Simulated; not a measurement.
All numbers below come from DFT PBE, scalar-relativistic, plane waves, PAW. All cells share a 420 eV cutoff and Γ-centred k meshes spaced at most about 0.3 Å⁻¹ (about 0.25 or finer for metals, 2π included). Spin is collinear in cells that carry moments; the others ran without spin or lost their moments.

Each guess is relaxed in cell and atoms at zero pressure, on a coarse mesh first where it starts far from rest and then on a converged one. The steps can't lower the symmetry of the start, but it can rise. Energies are static (0 K, no zero-point motion).

Two unrelaxed guesses for LaNb₂N₃:

A.

Space group Cmmm (No. 65). a = 5.251 Å, b = 8.818 Å, c = 4.074 Å, α = 90.00°, β = 90.00°, γ = 90.00°
```csv
atom,site,symmetry,x,y,z
La,2a,mmm,0.0000,0.0000,0.0000
Nb,4f,..2/m,0.2500,0.7500,0.5000
N,4i,m2m,0.5000,0.8389,0.0000
N,2c,mmm,0.5000,0.0000,0.5000
```

B.

Space group P4/mmm (No. 123). a = 4.106 Å, b = 4.106 Å, c = 6.443 Å, α = 90.00°, β = 90.00°, γ = 90.00°
| atom | site | symmetry | x | y | z |
| --- | --- | --- | --- | --- | --- |
| La | 1b | 4/mmm | 0.0000 | 0.0000 | 0.5000 |
| Nb | 2h | 4mm | 0.5000 | 0.5000 | 0.2473 |
| N | 1c | 4/mmm | 0.5000 | 0.5000 | 0.0000 |
| N | 1a | 4/mmm | 0.0000 | 0.0000 | 0.0000 |
| N | 1d | 4/mmm | 0.5000 | 0.5000 | 0.5000 |

Question: Do they relax into the same structure? If not, which is lower?

Answer: No. A ends lower, by 0.86 eV/atom. A: Cmmm at 15.7 Å³/atom → Cmmm at 15.3 Å³/atom; B: P4/mmm at 18.1 Å³/atom → P4/mmm at 17.1 Å³/atom. Counting N atoms around La and Nb (those within 1.25 times the shortest such distance or 1.15 times the sum of covalent radii; a plus sign parts nearer from farther groups), the end of A has La 2+4, Nb 4 and the end of B has La 4, Nb 1+1. End of A. Conventional cell: a = 5.504 Å, b = 10.427 Å, c = 3.195 Å. Around La lie 2 N at 2.49 Å, 4 N at 3.18 Å, 2 La at 3.19 Å and 8 Nb at 3.35 Å; around Nb lie 4 N at 2.11 Å, 2 Nb at 2.75 Å, 2 N at 2.95 Å, 2 Nb at 3.19 Å and 4 La at 3.35 Å; N on a site of symmetry m2m has 4 Nb at 2.11 Å, 1 La at 2.49 Å, 2 N at 2.76 Å and 4 N at 3.16–3.19 Å; 1 more site not described. End of B. Conventional cell: a = 3.550 Å, c = 8.130 Å. La is surrounded by 4 N at 2.51 Å and 8 Nb at 3.34 Å; around Nb lie 1 N at 1.87 Å, 1 N at 2.20 Å, 4 N at 3.13 Å and 4 La at 3.34 Å; around N on its first site lie 2 Nb at 1.87 Å and 4 N at 2.51 Å; 2 more sites not described.

Ends held by symmetry can be saddle points. Neither end is the lowest form computed: that has space group P6/mmm (No. 191) and lies 0.46 eV/atom below the better end. Another magnetic order may lie lower. Some candidate types were left out of the draw beforehand, so a known form may be missing.
